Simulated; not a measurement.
A plane-wave DFT run (scalar-relativistic PAW potentials unless the input names others): input and command.

```yaml
crystal:
  lattice:
    - [1.6919082529, 0.9768236853, 5.0321958429]
    - [-1.6919082529, 0.9768236853, 5.0321958429]
    - [0.0, -1.9536473705, 5.0321958429]
  atoms:
    - { symbol: Zn, position: [-0.011719532, -0.011719532, -0.011719532] }
    - { symbol: Cl, position: [0.7492818556, 0.7492818556, 0.7492818556] }
    - { symbol: F, position: [0.2624376765, 0.2624376765, 0.2624376765] }
basis:
  ecutwfc: 420
kpoints:
  mp_grid: { grid: [12, 12, 12] }
hamiltonian:
  xc: revpbe
  dispersion: d3bj
  pseudopotentials: { kind: paw, source: jth }
scf:
  occupations: { method: gaussian, width: 0.02 }
output:
  forces: true
  eigenvalues: true
  stress: true
```

```bash
dft run input.yaml --threads 1 --pin off --max-ram 3072MiB --backend cpu --events-out ev --progress --plain --runs-dir out
```

Abridged log:
```
Warning: basis.ecutwfc = 420 eV is below the records' recommended 1500 eV, and the density's cutoff is lower with it unless basis.ecutrho_ratio is high enough to keep the records' density cutoff: compare with a run at a higher cutoff
Warning: <dir> the checks of this Zn dataset prove no rule for summing its radial tables, as where they were carried onto another mesh than they were made on, and Gregory's rule is taken, under which a leading mesh point left out moves its sums only by what lay on the interval it spanned. ...
Warning: <dir> the checks of this Cl dataset prove no rule for summing its radial tables, as where they were carried onto another mesh than they were made on, and Gregory's rule is taken, under which a leading mesh point left out moves its sums only by what lay on the interval it spanned. ...
Warning: <dir> the checks of this F dataset prove no rule for summing its radial tables, as where they were carried onto another mesh than they were made on, and Gregory's rule is taken, under which a leading mesh point left out moves its sums only by what lay on the interval it spanned. ...
Basis set: ecut = 420 eV, 971 PW (Γ), FFT grids on a1−a3, a2−a3, a3, exchange–correlation on 60×60×90 points (8 copies of the dense FFT grid, shifted against one another)
Bands: 17, of which v1, the nominal top of the filled ones, is band 13 counted from 1 (12 counted from 0)
Symmetry: 6 space group operations
k-points: 189 of 1728 (time reversal used)
SCF iter   1: F=—  HF=-5219.186103 eV  |F-HF|=—  |Δ(HF+E_count)|=         —  Δρ=1.55e-1  dr2=1.05e1  ethr=3.10e-3  ⟨swp⟩=13.4  Hψ=33888  notcnv=0
SCF iter   2: F=—  HF=-5217.466728 eV  |F-HF|=—  |Δ(HF+E_count)|=    1.72e0  Δρ=1.12e-1  dr2=4.38e0  ethr=3.10e-3  ⟨swp⟩=5.6  Hψ=12276  notcnv=0  defer=1
SCF iter   3: F=—  HF=-5215.892884 eV  |F-HF|=—  |Δ(HF+E_count)|=    1.57e0  Δρ=2.62e-2  dr2=1.31e-1  ethr=3.10e-3  ⟨swp⟩=4.1  Hψ=9474  notcnv=0
SCF iter   4: F=—  HF=-5215.870000 eV  |F-HF|=—  |Δ(HF+E_count)|=   2.29e-2  Δρ=1.04e-2  dr2=4.12e-2  ethr=5.04e-4  ⟨swp⟩=4.0  Hψ=9221  notcnv=0
SCF iter   5: F=—  HF=-5215.854702 eV  |F-HF|=—  |Δ(HF+E_count)|=   1.53e-2  Δρ=2.99e-3  dr2=2.96e-3  ethr=1.59e-4  ⟨swp⟩=4.0  Hψ=7638  notcnv=0
SCF iter   6: F=—  HF=-5215.854285 eV  |F-HF|=—  |Δ(HF+E_count)|=   4.18e-4  Δρ=1.05e-3  dr2=5.37e-4  ethr=1.14e-5  ⟨swp⟩=3.3  Hψ=7676  notcnv=0
SCF iter   7: F=—  HF=-5215.854182 eV  |F-HF|=—  |Δ(HF+E_count)|=   1.03e-4  Δρ=2.64e-4  dr2=1.75e-5  ethr=2.06e-6  ⟨swp⟩=2.3  Hψ=5971  notcnv=0
SCF iter   8: F=—  HF=-5215.854196 eV  |F-HF|=—  |Δ(HF+E_count)|=   1.46e-5  Δρ=1.07e-4  dr2=6.95e-6  ethr=6.72e-8  ⟨swp⟩=3.5  Hψ=7407  notcnv=0
SCF iter   9: F=—  HF=-5215.854196 eV  |F-HF|=—  |Δ(HF+E_count)|=   2.26e-7  Δρ=5.53e-5  dr2=1.41e-6  ethr=2.67e-8  ⟨swp⟩=2.6  Hψ=5615  notcnv=0
SCF iter  10: F=-5215.854196 eV  HF=-5215.854196 eV  |F-HF|=1.22e-8  |Δ(HF+E_count)|=   6.02e-8  Δρ=7.78e-6  dr2=2.20e-8  ethr=3.85e-10  ⟨swp⟩=10.2  Hψ=29556  notcnv=0
SCF 1 converged in 10 iterations: F = -5215.854196 eV  dr2 = 2.20e-8
SCF converged after 10 iterations
Free energy (F): -5215.854196 eV
Harris-Foulkes:  -5215.854196 eV  (|F-HF|=1.22e-8)
Internal energy: -5215.854196 eV  (E = F + TS)
E sigma→0 (E₀):  -5215.854196 eV
Fermi energy:    5.819212 eV
  E_disp       = -1.080663  (pairwise vdW)
--- Forces (eV/Å), atoms counted from 1 ---
  atom   1  Zn     0.00000000     0.00000000    -0.04885512
  atom   2  Cl     0.00000000     0.00000000     0.12551945
  atom   3  F      0.00000000     0.00000000    -0.07665275
--- Stress (GPa, compression-positive) ---
        0.394794       0.000000       0.000000
        0.000000       0.394794       0.000000
        0.000000       0.000000       0.363636
  P = ⅓ Tr σ = 0.3844 GPa (3.844 kbar)
```

Apart from outputs, empty bands and the relaxation, which only the reference makes, the input differs from a reference run on usual settings in hamiltonian.pseudopotentials: not typed → {"kind": "paw", "source": "jth"}; hamiltonian.xc: "pbe" → "revpbe". The reference, at the same geometry, ended its own course with pressure -0.01 GPa, largest force 0.002 eV/Å, gap on the mesh 2.94 eV. This run converged in 10 SCF iterations with a total energy on another zero, pressure 0.38 GPa, largest force 0.126 eV/Å, gap on the mesh 3.08 eV. Its cutoff is looser than usual. The Hamiltonian differs as well, so the change in the result can't be put down to that alone.

The run took 28 s on 1 thread of AMD EPYC 7R43 64-Core Processor (Zen 3), with other jobs on the host, peak memory 0.51 GiB.